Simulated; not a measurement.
## NiF₂: the volume at rest

NiF₂ in an antiferromagnetic state, starting from this typed cell of 11.10 Å³ an atom.

```
Ni F
1.0
     4.65000    0.00000    0.00000
     0.00000    4.65000    0.00000
     0.00000    0.00000    3.08000
Ni F
2 4
Direct
  0.00000 0.00000 0.00000
  0.50000 0.50000 0.50000
  0.30300 0.30300 0.00000
  0.69700 0.69700 0.00000
  0.80300 0.19700 0.50000
  0.19700 0.80300 0.50000
```

Computed with an electronic-structure code (plane-wave DFT, scalar-relativistic): k mesh 4×4×6; fixed occupations; collinear spin from start moments 2.0, -2.0, 0.0, 0.0, 0.0, 0.0 μB (atoms as listed). Cell and atoms are relaxed to zero stress with the symmetry kept and no dispersion correction.

Caveats: coarse k mesh.

Question: What volume results under PBE, and how much do the potentials matter?

Answer: 
| functional | potentials | cutoff (eV) | volume (Å³/atom) | change (%) |
| --- | --- | --- | --- | --- |
| PBE | unnamed code generated PAW | 420 | 11.50 | 3.6 |
| PBE | unnamed code hand-made PAW | 1050 | 11.50 | 3.6 |
| PBE | JTH PAW | 2400 | 11.53 | 3.9 |
| PBE | norm-conserving | 1400 | 11.49 | 3.5 |
